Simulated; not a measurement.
An input:

```yaml
crystal:
  lattice:
    - [2.2924582305, 1.3235513765, 4.0467531177]
    - [-2.2924582305, 1.3235513765, 4.0467531177]
    - [0.0, -2.647102753, 4.0467531177]
  atoms:
    - { symbol: Bi, position: [0.2337113826, 0.2337113826, 0.2337113826] }
    - { symbol: Bi, position: [0.7662886174, 0.7662886174, 0.7662886174] }
hamiltonian:
  xc: pbe
  pseudopotentials:
    kind: paw
    paw:
      Bi: "pseudopotentials/Bi.paw"
basis:
  ecutwfc: 420
  fft_grid_basis: typed
kpoints:
  mp_grid: { grid: [8, 8, 8], shift: [0, 0, 0] }
magnetization:
  spin_polarized: false
scf:
  occupations: { method: gaussian, width: 0.6 }
  lower_state_search: "off"
output:
  stress: true
  write_density: true
  write_potential: true
  elf: true
  volumetric_format: npy
```

Terminal output

```
band count auto-derived: 20 (N_el = 30.0; filled up to band 15; 19 by the electrons, moments and atoms)
Engine: dft, x86_64-unknown-linux-gnu
Pseudopotentials: kind: paw
Pseudopotential: Bi, paw, valence charge 15, recommended cutoff 420 eV (normal) 
Functional definition: PBE
  parameter kappa = 0.804
  parameter beta = 0.06672455060314922
  exchange = pbe_x(kappa = kappa, mu = beta*pi^2/3)
  correlation = pbe_c(beta = beta)
Crystal: 2 atoms, lattice volume = 73.672 Å³
Basis set: ecut = 420 eV, 1465 PW (Γ)
Bands: 20, of which v1, the nominal top of the filled ones, is band 15 counted from 1 (14 counted from 0)
Symmetry: 12 space group operations
Space group: R-3m (ITA 166), of the structure as read, at distance tolerance 4.2e-5 Å
k-points: 65 of 512
Non-local potential: Bi, projectors of the file, l = 0: 2, l = 1: 2, l = 2: 2, l = 3: 2
PAW form: soft (Blöchl's): semilocal exchange-correlation on the pseudo side does not see the compensation charge
PAW one-centre angular grid: Bi, 590 points (default); XC on 64 Gauss nodes
Initial density: superposition of atomic densities (neutral atoms: chi_scale 0, normalization atom), corrected by the library's trained network
Initial wavefunctions: pseudopotential atomic-orbital guess
Functional: x = pbe(κ = 0.804, μ = 0.2195149727645171), c = pbe(β = 0.06672455060314922)
SCF iter   1: F=—  HF=-24793.150586 eV  |F-HF|=—  |Δ(HF+E_count)|=         —  Δρ=1.01e-3  dr2=1.01e-3  ethr=1.77e-3  ⟨swp⟩=5.3  Hψ=5734  notcnv=0
SCF iter   2: F=—  HF=-24793.149791 eV  |F-HF|=—  |Δ(HF+E_count)|=   7.95e-4  Δρ=6.36e-4  dr2=4.16e-4  ethr=3.36e-6  ⟨swp⟩=2.3  Hψ=2838  notcnv=0
SCF iter   3: F=—  HF=-24793.149867 eV  |F-HF|=—  |Δ(HF+E_count)|=   7.62e-5  Δρ=2.75e-4  dr2=5.92e-5  ethr=1.39e-6  ⟨swp⟩=2.0  Hψ=2279  notcnv=0
SCF iter   4: F=—  HF=-24793.149867 eV  |F-HF|=—  |Δ(HF+E_count)|=   3.37e-7  Δρ=1.34e-4  dr2=1.62e-5  ethr=1.97e-7  ⟨swp⟩=2.0  Hψ=1637  notcnv=0
SCF iter   5: F=—  HF=-24793.149869 eV  |F-HF|=—  |Δ(HF+E_count)|=   1.94e-6  Δρ=3.83e-5  dr2=1.44e-6  ethr=5.40e-8  ⟨swp⟩=2.3  Hψ=2326  notcnv=0
SCF iter   6: F=—  HF=-24793.149870 eV  |F-HF|=—  |Δ(HF+E_count)|=   9.70e-7  Δρ=1.13e-5  dr2=1.03e-7  ethr=4.81e-9  ⟨swp⟩=2.0  Hψ=1651  notcnv=0
SCF iter   7: F=-24793.149870 eV  HF=-24793.149870 eV  |F-HF|=1.68e-9  |Δ(HF+E_count)|=   5.74e-8  Δρ=2.71e-6  dr2=7.63e-9  ethr=3.33e-10  ⟨swp⟩=11.0  Hψ=10092  notcnv=0
SCF 1 converged in 7 iterations: F = -24793.149870 eV  dr2 = 7.63e-9
SCF converged after 7 iterations
Free energy (F): -24793.149870 eV
Harris-Foulkes:  -24793.149870 eV  (|F-HF|=1.68e-9)
Internal energy: -24793.033584 eV  (E = F + TS)
E sigma→0 (E₀):  -24793.091727 eV
Entropy (-TS):   -0.116286 eV (-58.143 meV/atom)
Fermi energy:    9.125080 eV
--- Per-component energies (eV) ---
  E_band       = -235.761239
  E_kinetic    = 603.914793
  E_local      = -3182.253678  (includes V_loc(G=0)·N_el)
  E_nonlocal   = 1118.914407
  E_hartree    = 1041.690691
  E_xc         = -301.774381
  E_vxc        = -287.466280  (∫ρ·V_xc dr)
  E_paw        = -21326.441596  (= ΣΔE_a)
  E_vpaw       = -572.252340  (= ΣTr[D̂ρ^β])
  E_aug_tail   = -0.000875  (compensation charges beyond the density's cutoff)
  E_ewald      = -2747.082945
  E_smearing   = -0.116286  (= −TS)
  E_closure    = 0.000000  (closes the sum)
  Σ components = -24793.149870   (vs F -24793.149870, Δ=0.00e0)
--- Stress (GPa, compression-positive) ---
        0.085532      -0.000000      -0.000000
        0.000000       0.085532      -0.000000
       -0.000000       0.000000       0.120279
  P = ⅓ Tr σ = 0.0971 GPa (0.971 kbar)
--- Band table (eV; the first three rows and the last of 65) ---
  k-point 0: bands = ["-13.8114", "-13.8114", "-13.6777", "-13.6777", "-13.6644", "-13.5174", "-13.5075", "-13.5075", "-13.3975", "-13.3975", "-3.7455", "1.4406", "7.5860", "7.9547", "7.9547", "11.4754", "11.9151", "11.9151", "14.6717", "14.9003"]
  k-point 1: bands = ["-13.8019", "-13.7986", "-13.6736", "-13.6701", "-13.6579", "-13.5235", "-13.5138", "-13.5114", "-13.4115", "-13.4074", "-3.6066", "1.1475", "7.6568", "7.9184", "7.9361", "11.1602", "11.3899", "11.5992", "14.2220", "14.5699"]
  k-point 2: bands = ["-13.7765", "-13.7623", "-13.6644", "-13.6493", "-13.6379", "-13.5441", "-13.5318", "-13.5198", "-13.4496", "-13.4336", "-3.1982", "0.3911", "7.6736", "7.9092", "8.0510", "10.1225", "10.7587", "10.9330", "14.3236", "15.0880"]
  k-point 64: bands = ["-13.7365", "-13.7365", "-13.6496", "-13.6496", "-13.6327", "-13.5463", "-13.5301", "-13.5301", "-13.4797", "-13.4797", "-2.6430", "-0.7316", "8.1856", "8.5204", "8.5204", "9.7965", "9.8278", "9.8278", "15.8953", "17.9689"]
```

Launched by

```sh
dft run input.yaml --threads 1 --pin off --max-ram 3584MiB --backend cpu --events-out ev --progress --plain --runs-dir out
```

On 1 thread of Intel(R) Xeon(R) Platinum 8259CL CPU @ 2.50GHz (Skylake/Cascade Lake) (shared host) this took about 10 s of wall time and 10 s of CPU time.
